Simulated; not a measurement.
**BeCdO₂ under compression: one row to predict**

The cell was found from a proposed guess, not taken from experiment.

Computed with DFT PBE, scalar-relativistic, plane waves, PAW. Plane waves to 420 eV, a 6×4×6 mesh through Γ for the 16-atom cell and 0.02 eV Gaussian smearing; no spin polarisation.

```
CELL_PARAMETERS angstrom
5.28980 0.00000 0.00000
0.00000 6.46332 0.00000
0.00000 0.00000 5.07097
ATOMIC_POSITIONS crystal
Be 0.43713 0.62502 0.50309
Be 0.93713 0.87498 0.50309
Be 0.56287 0.37498 0.00309
Be 0.06287 0.12502 0.00309
Cd 0.90901 0.37781 0.49674
Cd 0.59099 0.87781 0.99674
Cd 0.40901 0.12219 0.49674
Cd 0.09099 0.62219 0.99674
O 0.12626 0.67150 0.43410
O 0.52859 0.42426 0.32407
O 0.62626 0.82850 0.43410
O 0.02859 0.07574 0.32407
O 0.87374 0.32850 0.93410
O 0.47141 0.57574 0.82407
O 0.37374 0.17150 0.93410
O 0.97141 0.92426 0.82407
```

The cell was set to several volumes, with shape and atoms relaxed at each where symmetry leaves them free. Pressure is positive in compression, and energies count from the lowest row.

```
row  V (Å³/atom)  P (GPa)  ΔE (meV/atom)  gap on mesh (eV)
  1        9.536    22.51           82.4              1.68
  2        9.861        ?              ?                 ?
  3       10.186     9.62           18.5              1.54
  4       10.511     4.44            4.4              1.47
  5       10.836    -0.02            0.0              1.41
  6       11.161    -3.85            4.0              1.35
  7       11.486    -7.12           15.2              1.29
  8       11.920   -10.76           39.6              1.21
```

Problem. Find B = −V·ΔP/ΔV from rows 4 and 6 and from rows 1 and 3, and from the two its slope B′ and its value B0 at zero pressure.

Solution. Rows 4 and 6 give −(10.511 + 11.161)/2 × (-3.85 − (4.44))/(11.161 − 10.511) = 138.2 GPa at a mean pressure of 0.30 GPa. Rows 1 and 3 give −(9.536 + 10.186)/2 × (9.62 − (22.51))/(10.186 − 9.536) = 195.6 GPa at a mean pressure of 16.07 GPa. So B′ = (195.6 − 138.2)/(16.07 − (0.30)) = 3.64 and B0 = 138.2 − 3.64 × (0.30) = 137.1 GPa. A third-order Birch–Murnaghan fit to all the energies gives B0 = 137.0 GPa and B′ = 4.0.

Problem. Estimate the pressure and energy of row 2.

Solution. From row 5, V0 = 10.836 × (1 + (-0.02)/137.1) = 10.834 Å³/atom. Murnaghan's form P = (B0/B′)·[(V0/V)^B′ − 1] gives (137.1/3.64) × [(10.834/9.861)^3.64 − 1] = 15.39 GPa; the computed pressure is 15.61 GPa, so the estimate is off by -0.22 GPa. The work of compression from row 3, with the mean of the two pressures, gives ΔE = 18.5 + (15.39 + 9.62)/2 × (10.186 − 9.861)/160.2 × 1000 = 43.9 meV/atom (1 eV/Å³ = 160.2 GPa); the computed value is 43.9 meV/atom.

Problem. Fit the gap against pressure through the other rows and estimate it at the computed pressure of row 2.

Solution. Over the 7 rows the mean pressure is 2.1171 GPa and the mean gap is 1.421 eV. The sums of products of deviations are S_xx = 768.9 and S_xy = 10.66, so the slope is 10.66/768.9 = 0.01386 (r = 0.99, rms misfit 0.02 eV). At 15.61 GPa the line gives 1.421 + (0.01386) × (15.61 − 2.1171) = 1.61 eV. The computed value is 1.61 eV, so the line is off by 0.00 eV, no more than the largest miss among the fitted rows (0.03 eV).

Kohn–Sham gaps at this level usually fall short of measured ones. All volumes keep the k mesh of the relaxed cell. A later test with randomly moved atoms came back to the same energy, though modes that don't fit the test's cell weren't probed.

Wall-clock times with 16 atoms in the input, where recorded: PBE cell relaxation (2 runs), 1.8 to 6.9 min each; PBE fixed-volume relaxation (7 runs), 4.6 to 7.1 min each. They ran on one thread of Intel Xeon at 2.7 GHz. Launch command: `dft run input.yaml --threads 1 --pin off --max-ram 2560MiB --backend cpu --events-out ev --progress --plain --runs-dir out`. Each time covers all that its run computed. The hosts were shared, and the program was a development build.
